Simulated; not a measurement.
## CeSi2, settings compared

Run with:

```bash
dft run input.yaml --threads 1 --pin off --max-ram 2560MiB --backend cpu --events-out ev --progress --plain --runs-dir out
```

The input file (plane waves):

```yaml
crystal:
  lattice:
    - [3.98808, 0.0, 0.0]
    - [-1.99404, 3.453781, 0.0]
    - [0.0, 0.0, 5.386498]
  atoms:
    - { symbol: Ce, position: [0.0, 0.0, 0.0] }
    - { symbol: Si, position: [0.3333, 0.6667, 0.4] }
    - { symbol: Si, position: [0.6667, 0.3333, 0.6] }
  symmetry: { tolerance: 0.0003 }
kpoints:
  mp_grid: { grid: [5, 5, 4], shift: [0, 0, 0] }
magnetization:
  spin_polarized: false
scf:
  occupations: { method: fermi_dirac }
hamiltonian:
  pseudopotentials: { kind: paw }
  xc: r2scan
basis:
  ecutwfc: 500
output:
  forces: true
  stress: true
  eigenvalues: true
```

Origin of the cell: a known structure type with other elements, at an estimated volume, so it need not be a known compound.

The smearing width isn't typed, so it takes its default of 0.1 eV.

Output of this run (shortened):

```
Warning: the atoms were moved onto the symmetric positions of the space group found under crystal.symmetry.tolerance 3.0e-4 (fractional; no operation is sought that the atoms, as they stand i […]
band count auto-derived: 20 (N_el = 20.0; filled up to band 10; 14 by the electrons, moments and atoms)
Pseudopotentials: kind: paw
Pseudopotential: Ce, paw, valence charge 12, recommended cutoff 500 eV (meta_gga), Ce.paw
Pseudopotential: Si, paw, valence charge 4, recommended cutoff 500 eV (meta_gga), Si.paw
Functional definition: r2SCAN
  exchange = r2scan_x(k0 = k0, k1 = k1, a1 = a1)
  correlation = r2scan_c
Crystal: 3 atoms, lattice volume = 74.193 Å³
Basis set: ecut = 500 eV, 1897 PW (Γ), exchange–correlation on 120×120×160 points (64 copies of the dense FFT grid, shifted against one another)
Bands: 20, of which v1, the nominal top of the filled ones, is band 10 counted from 1 (9 counted from 0)
[… 9 lines left out …]
Initial density: superposition of atomic densities (chi_scale 0.1, normalization cell, long waves kept (reshape's long-wave potential 0.01 eV rms))
Functional: x = r2scan, c = r2scan; τ floored in thin density (d = 2e-4 eV/Å³)
SCF iter   1: F=—  HF=-7871.130296 eV  Δρ=1.13e-1  dr2=4.86e0  dr2_τ=4.90e-2
SCF iter   2: F=—  HF=-7868.400790 eV  Δρ=5.41e-2  dr2=9.48e-1  dr2_τ=1.82e-1  defer=9
SCF iter   3: F=—  HF=-7868.909298 eV  Δρ=9.54e-3  dr2=6.32e-2  dr2_τ=6.24e-3  defer=1
SCF iter   4: F=—  HF=-7868.715169 eV  Δρ=4.92e-3  dr2=1.96e-2  dr2_τ=1.24e-4
SCF iter   5: F=—  HF=-7868.474951 eV  Δρ=2.34e-3  dr2=5.19e-3  dr2_τ=8.83e-5
[… 4 lines left out …]
SCF iter  10: F=—  HF=-7868.404417 eV  Δρ=1.12e-4  dr2=1.06e-5  dr2_τ=1.33e-6
SCF iter  11: F=—  HF=-7868.404306 eV  Δρ=2.21e-5  dr2=2.90e-7  dr2_τ=4.58e-9
SCF iter  12: F=—  HF=-7868.404306 eV  Δρ=5.11e-6  dr2=2.41e-8  dr2_τ=3.94e-10
SCF iter  13: F=—  HF=-7868.404306 eV  Δρ=2.22e-6  dr2=5.43e-9  dr2_τ=9.04e-11
SCF iter  14: F=-7868.404306 eV  HF=-7868.404306 eV  Δρ=4.55e-6  dr2=1.69e-8  dr2_τ=3.04e-11
SCF 1 converged in 14 iterations: F = -7868.404306 eV  dr2 = 1.69e-8
SCF converged after 14 iterations
Free energy (F): -7868.404306 eV
Harris-Foulkes:  -7868.404306 eV  (|F-HF|=1.57e-8)
Internal energy: -7868.153948 eV  (E = F + TS)
E sigma→0 (E₀):  -7868.279127 eV
Entropy (-TS):   -0.250358 eV (-83.453 meV/atom)
Fermi energy:    9.870320 eV
--- Per-component energies (eV) ---
  E_band       = -40.498085
  E_kinetic    = 442.118436
  E_local      = -537.357974  (includes V_loc(G=0)·N_el)
  E_nonlocal   = 10.492828
  E_hartree    = 178.269253
  E_xc         = -317.836134
  E_vxc        = -370.902651  (∫ρ·V_xc dr)
  E_paw        = -6536.568323  (= ΣΔE_a)
  E_vpaw       = 40.224487  (= ΣTr[D̂ρ^β])
  E_aug_tail   = 0.000009  (compensation charges beyond the density's cutoff)
  E_vtau       = 18.385432  (kinetic-family band-sum trace: ∫τ·v_τ [+ j·A + Jᵃ·Aᵃ] dr)
  E_ewald      = -1107.201553
  E_core_change = -0.070489  (= ΣΔE_core)
  E_smearing   = -0.250358  (= −TS)
  Σ components = -7868.404306   (vs F -7868.404306, Δ=0.00e0)
--- Forces (eV/Å), atoms counted from 1 ---
  atom   1  Ce     0.000000    -0.000000     0.000000
  atom   2  Si     0.000000    -0.000000     1.313421
  atom   3  Si    -0.000000     0.000000    -1.313421
  max |Σ_I F_I| component: 2.22e-16 eV/Å
--- Stress (GPa, compression-positive) ---
       -6.471885       0.000000      -0.000000
        0.000000      -6.471885      -0.000000
       -0.000000      -0.000000     -14.230836
  P = ⅓ Tr σ = -9.0582 GPa (-90.582 kbar)
```

The same input was run again with these changes:

1. `scf.eigensolver.kind` default → davidson; `basis.precision` default → f64
2. `basis.ecutwfc` 500 → "550 eV"
3. `scf.mixing` default → { algorithm: broyden, beta: 1.0, ndim: 1, preconditioner: none }; `scf.max_iter` default → 100

| run | end | SCF iterations | P (GPa) | max force component (eV/Å) | gap on mesh (eV) | moment (μB) | ΔE(σ→0) (meV/atom) |
| --- | --- | --- | --- | --- | --- | --- | --- |
| base | converged | 14 | -9.06 | 1.313 | none | – | 0 |
| 1 | converged | 13 | -9.06 | 1.313 | none | – | 0.00 |
| 2 | converged | 14 | -9.06 | 1.314 | none | – | -0.36 |
| 3 | converged | 35 | -9.06 | 1.313 | none | – | 0.00 |

Energies are compared only where functional, datasets, charge and starting cell are the same.

Caveats of the base run: f shells without a U or exact exchange are poorly placed; no spin polarisation, so a magnetic state may lie lower; no spin-orbit coupling, though heavy elements are present; the k mesh is coarse if the cell is a metal.

Time of the base run: 5.4 s on 1 thread of Intel(R) Xeon(R) 6975P-C (Granite Rapids), on a shared host, peak memory 0.51 GiB, from the program's own first density.
